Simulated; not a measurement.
A relaxation computed with an electronic-structure code, from input to last step.

```yaml
crystal:
  lattice:
    - [4.4294529035, 0.0, 0.0]
    - [0.0, 4.4294529035, 0.0]
    - [0.0, 0.0, 4.4849598321]
  atoms:
    - { symbol: Sc, position: [0.5, 0.5, 0.975] }
    - { symbol: Sc, position: [0.0, 0.5, 0.485] }
    - { symbol: Sc, position: [0.5, 0.0, 0.485] }
    - { symbol: In, position: [0.0, 0.0, 0.0] }
    - { symbol: B, position: [0.5, 0.5, 0.515] }
basis:
  ecutwfc: 420
kpoints:
  mp_grid: { grid: [4, 4, 4] }
hamiltonian:
  xc: pbe
scf:
  occupations: { method: gaussian, width: 0.1 }
  lower_state_search: "off"
output:
  forces: true
  stress: true
  eigenvalues: true
relax:
  adjacent_minimum: "off"
  f_tol: 0.04
  max_steps: 70
  cell: { stress_tol: 0.4 }
```

```bash
dft run input.yaml --threads 1 --pin off --max-ram 2560MiB --backend cpu --events-out ev --progress --plain --runs-dir out
```

Theory: DFT PBE, scalar-relativistic, plane waves, PAW.

Of 6 frames 6 are shown, positions in Å and forces in eV/Å; the SCF threshold varies from step to step. Steps run on the plane waves of an earlier cell, with a Pulay correction in the pressure. The basis is chosen afresh for the last frame, the zero of the energies, and at times for earlier ones too; energy and pressure step there, also at an unchanged geometry.

```xyz
5
Lattice="4.4295 0.0000 0.0000 0.0000 4.4295 0.0000 0.0000 0.0000 4.4850" Properties=species:S:1:pos:R:3:forces:R:3 pbc="T T T" step=1 free_energy_over_end_meV_per_atom=168.56 pressure_GPa=16.97
Sc    2.2147    2.2147    4.3728    0.0000    0.0000    1.9067
Sc    0.0000    2.2147    2.1752    0.0000    0.0000   -0.0070
Sc    2.2147    0.0000    2.1752    0.0000    0.0000   -0.0070
In    0.0000    0.0000    0.0000    0.0000    0.0000   -0.4261
B     2.2147    2.2147    2.3098    0.0000    0.0000   -1.4667
5
Lattice="4.6489 0.0000 0.0000 0.0000 4.6489 0.0000 0.0000 0.0000 4.7054" Properties=species:S:1:pos:R:3:forces:R:3 pbc="T T T" step=2 free_energy_over_end_meV_per_atom=17.28 pressure_GPa=1.27
Sc    2.3244    2.3244    4.6293    0.0000    0.0000    0.8242
Sc    0.0000    2.3244    2.2895    0.0000    0.0000    0.0673
Sc    2.3244    0.0000    2.2895    0.0000    0.0000    0.0673
In    0.0000    0.0000   -0.0693    0.0000    0.0000    0.0359
B     2.3244    2.3244    2.4364    0.0000    0.0000   -0.9946
5
Lattice="4.6828 0.0000 0.0000 0.0000 4.6828 0.0000 0.0000 0.0000 4.7068" Properties=species:S:1:pos:R:3:forces:R:3 pbc="T T T" step=3 free_energy_over_end_meV_per_atom=8.50 pressure_GPa=0.06
Sc    2.3414    2.3414    4.6233    0.0000    0.0000    0.6981
Sc    0.0000    2.3414    2.3114    0.0000    0.0000   -0.0389
Sc    2.3414    0.0000    2.3114    0.0000    0.0000   -0.0389
In    0.0000    0.0000   -0.0496    0.0000    0.0000    0.0043
B     2.3414    2.3414    2.3821    0.0000    0.0000   -0.6246
5
Lattice="4.7127 0.0000 0.0000 0.0000 4.7127 0.0000 0.0000 0.0000 4.6632" Properties=species:S:1:pos:R:3:forces:R:3 pbc="T T T" step=4 free_energy_over_end_meV_per_atom=3.51 pressure_GPa=-0.33
Sc    2.3563    2.3563    4.6607    0.0000    0.0000   -0.3437
Sc    0.0000    2.3563    2.2786    0.0000    0.0000    0.1200
Sc    2.3563    0.0000    2.2786    0.0000    0.0000    0.1200
In    0.0000    0.0000   -0.0554    0.0000    0.0000    0.0536
B     2.3563    2.3563    2.3089    0.0000    0.0000    0.0500
5
Lattice="4.6865 0.0000 0.0000 0.0000 4.6865 0.0000 0.0000 0.0000 4.6838" Properties=species:S:1:pos:R:3:forces:R:3 pbc="T T T" step=5 free_energy_over_end_meV_per_atom=1.14 pressure_GPa=0.17
Sc    2.3432    2.3432    4.6457    0.0000    0.0000    0.0055
Sc    0.0000    2.3432    2.3047    0.0000    0.0000   -0.0024
Sc    2.3432    0.0000    2.3047    0.0000    0.0000   -0.0024
In    0.0000    0.0000   -0.0373    0.0000    0.0000   -0.0001
B     2.3432    2.3432    2.3042    0.0000    0.0000   -0.0005
5
Lattice="4.6865 0.0000 0.0000 0.0000 4.6865 0.0000 0.0000 0.0000 4.6838" Properties=species:S:1:pos:R:3:forces:R:3 pbc="T T T" step=6 free_energy_over_end_meV_per_atom=0.00 pressure_GPa=0.19
Sc    2.3432    2.3432    4.6457    0.0000    0.0000    0.0054
Sc    0.0000    2.3432    2.3047    0.0000    0.0000   -0.0024
Sc    2.3432    0.0000    2.3047    0.0000    0.0000   -0.0024
In    0.0000    0.0000   -0.0373    0.0000    0.0000   -0.0001
B     2.3432    2.3432    2.3042    0.0000    0.0000   -0.0004
```

The start puts this composition into another compound's structure type, which needn't suit it. At the end the space group is Pm-3m (tolerance 0.05 Å).

It took 30 s on 1 thread of Intel(R) Xeon(R) Platinum 8375C CPU @ 2.90GHz (Ice Lake), with other jobs on the host, peak memory 0.39 GiB.

The k mesh is coarse.